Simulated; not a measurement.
## Cl started on a Se site in zincblende BeSe, 64 atoms, charge +1

All numbers come from an electronic-structure code (PAW, plane waves, no spin–orbit coupling) at the single k point (¼, ¼, ¼) without its symmetry partners. The atoms were relaxed with PBEsol in a fixed cell; other functionals are single points on those atoms unless said otherwise. The valence top and gap of the host come from its small cell on a dense mesh, with the band extrema sought between the mesh points, lined up by the mean potential, PBEsol gap 2.47 eV, HSE06 gap 3.44 eV. The charge correction uses an assumed dielectric constant of 7.

Relaxed structure:

```xyz
64
Lattice="10.2576 0.0000 0.0000 0.0000 10.2576 0.0000 0.0000 0.0000 10.2576" Properties=species:S:1:pos:R:3 pbc="T T T"
Be    0.0013   10.2564    0.0027
Be    0.0009   10.2566    5.1227
Be    0.0018    5.1197    0.0030
Be    0.0101    5.1265    5.1311
Be    5.1221   10.2571    0.0028
Be    5.1292    0.0077    5.1308
Be    5.1297    5.1268    0.0114
Be    5.0644    5.0625    5.0659
Be    2.5622    2.5596    0.0014
Be    2.5589    2.5572    5.1222
Be    2.5619    7.6958    0.0036
Be    2.5531    7.6878    5.1306
Be    7.6981    2.5594    0.0031
Be    7.6905    2.5507    5.1303
Be    7.6931    7.6894    0.0131
Be    7.7530    7.7513    5.0710
Be    2.5617   10.2548    2.5632
Be    2.5614    0.0000    7.7000
Be    2.5596    5.1187    2.5613
Be    2.5532    5.1263    7.6915
Be    7.6980   10.2575    2.5631
Be    7.6919    0.0093    7.6933
Be    7.6904    5.1260    2.5540
Be    7.7559    5.0662    7.7571
Be   10.2574    2.5595    2.5634
Be    0.0021    2.5592    7.6994
Be    0.0019    7.6956    2.5631
Be    0.0118    7.6896    7.6939
Be    5.1208    2.5574    2.5607
Be    5.1292    2.5510    7.6917
Be    5.1292    7.6875    2.5542
Be    5.0695    7.7522    7.7556
Se    1.2838    1.2833    1.2844
Se    1.2833    1.2826    6.4126
Se    1.2827    6.4115    1.2836
Se    1.2835    6.4118    6.4134
Se    6.4117    1.2824    1.2838
Se    6.4125    1.2831    6.4132
Se    6.4124    6.4123    1.2845
Se    3.8479    3.8476    1.2827
Se    3.8525    3.8520    6.4197
Se    3.8486    8.9753    1.2849
Se    3.8539    8.9696    6.4041
Se    8.9756    3.8485    1.2850
Se    8.9704    3.8533    6.4042
Se    8.9768    8.9767    1.2854
Se    8.9720    8.9714    6.4238
Se    3.8481    1.2818    3.8487
Se    3.8489    1.2835    8.9761
Se    3.8519    6.4187    3.8526
Se    3.8540    6.4026    8.9711
Se    8.9756    1.2839    3.8498
Se    8.9773    1.2838    8.9781
Se    8.9704    6.4029    3.8551
Se    8.9716    6.4223    8.9728
Se    1.2820    3.8476    3.8486
Se    1.2841    3.8484    8.9765
Se    1.2840    8.9754    3.8499
Se    1.2843    8.9763    8.9778
Se    6.4190    3.8522    3.8530
Se    6.4031    3.8531    8.9714
Se    6.4032    8.9699    3.8551
Se    6.4228    8.9714    8.9728
Cl    6.4100    6.4089    6.4116
```

Chemical potentials μ are those of reference phases of the elements at zero temperature by the same functional (the usual solids, diamond for C, grey Sn, and the molecules H2, N2, O2, F2, Cl2, Br2 and S8).

```
functional  E(defect) − E(host) − Σ nμ + q·E_VBM (eV)  monopole (eV)  alignment (eV)  formation energy at E_F = VBM (eV)  moment (μB)              wall time, shared host
    PBEsol                                      -0.82           0.28           -0.10                               -0.64  0 (no spin)  3.4 s on NVIDIA GB200 (relaxation)
     HSE06                                      -1.06           0.28           -0.10                               -0.88  0 (no spin)                18 s on NVIDIA GB200
```

(1) How does the monopole term follow by hand for this cubic cell?

HSE06 one-electron levels near the gap (the ten most localised at most), from the host's valence top, not corrected for the charge's images:

| level (eV) | spin | filling | atoms sharing it | element of the atom with most weight |
| --- | --- | --- | --- | --- |
| -0.28 | both | 2.00 | 48.5 | spread |
| -0.27 | both | 2.00 | 48.4 | spread |

All elements are taken at their own reference at once; growth conditions shift these energies, within the limits that competing phases set.

One k point and a cell of this size can leave errors of several tenths of an eV in such numbers.

## Answers

(1) q²·α·e²/(4πε₀)/(2εL) with the Madelung constant α = 2.837 and e²/4πε₀ = 14.40 eV·Å: 1 × 2.837 × 14.40 / (2 × 7 × 10.258) = 0.28 eV.
